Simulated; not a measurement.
## perovskite-structured BaPaO3

The computed numbers are results of PBE, scalar-relativistic (collinear spin) in a plane-wave PAW code at 420 eV, 6×6×6 k-mesh, Gaussian smearing of 0.05 eV; PAW files: the program's generated set soft_2.

Space group Pm-3m (No. 221). a = 4.501 Å, b = 4.501 Å, c = 4.501 Å, α = 90.00°, β = 90.00°, γ = 90.00°
```csv
atom,site,symmetry,x,y,z
Ba,1a,m-3m,0.0000,0.0000,0.0000
Pa,1b,m-3m,0.5000,0.5000,0.5000
O,3c,4/mm.m,0.0000,0.5000,0.5000
```

The structure was built from a prototype; whether the compound forms in it isn't claimed. The ideal cubic cell shuts out tilts of the octahedra, which such structures often take.

Magnetic state: ferromagnetic, site spin moments Pa 0.65 μB.

The cell above was scaled in volume, its shape and atoms being fixed by the lattice's symmetry. Energies are counted from the cell above.

Cell and atoms are those of this level's equilibrium.

```tsv
V (Å³/atom)	ΔE (meV/atom)	P from the stress (GPa)
17.240	21.72	7.30
17.513	11.07	5.10
17.878	2.60	2.39
18.243	0.00	0.00
18.608	2.44	-2.14
18.973	9.49	-4.08
19.520	27.96	-6.69
20.067	54.74	-8.96
```

Do the energies and the pressures agree? Compare −ΔE/ΔV between neighbouring points (1 meV/Å³ = 0.1602 GPa) with the mean of their pressures.

| interval (Å³/atom) | −ΔE/ΔV (GPa) | mean P (GPa) |
| --- | --- | --- |
| 17.24 to 17.51 | 6.2 | 6.2 |
| 17.51 to 17.88 | 3.7 | 3.7 |
| 17.88 to 18.24 | 1.1 | 1.2 |
| 18.24 to 18.61 | -1.1 | -1.1 |
| 18.61 to 18.97 | -3.1 | -3.1 |
| 18.97 to 19.52 | -5.4 | -5.4 |
| 19.52 to 20.07 | -7.8 | -7.8 |
They differ by 0.05 GPa at most.

What do the two routes give for V0, B0 and B0′?

A third-order Birch–Murnaghan fit of the energies: V0 = 18.25 Å³/atom, B0 = 114 GPa, B0′ = 4.1. A polynomial of P in ln V, with B = −dP/d ln V at P = 0: V0 = 18.24 Å³/atom, B0 = 113 GPa, B0′ = 4.4.

The largest spin moment goes from 0.61 to 0.73 μB along the curve.

B0·V0 = 113.7 GPa × 18.25 Å³ = 12.95 eV/atom sets the scale: near the minimum ΔE ≈ ½ B0 V0 x², with x = V/V0 − 1, and a pressure of 1.1 GPa squeezes the volume by about 1 %. At the ends of the curve: x = −5.5 % predicts 19.7 meV/atom and the run gives 21.7; x = +10.0 % predicts 64.5 meV/atom and the run gives 54.7. Compression costs more and expansion less than the parabola says, since the crystal stiffens as it shrinks; B0′ measures that.

The site moment grows with the volume while the cell's moment hardly changes: with less mixing between neighbours the spin density draws onto the magnetic atoms.

No spin–orbit coupling, a notable omission for heavy elements. Site moments are of spin, integrated over atomic spheres. The run is a metal.

Run times: 8 of the runs behind this (inputs of 5 atoms) took 10 to 31 s of wall time each (median 12 s), on 4 threads (processor not recorded). The program was a development build.
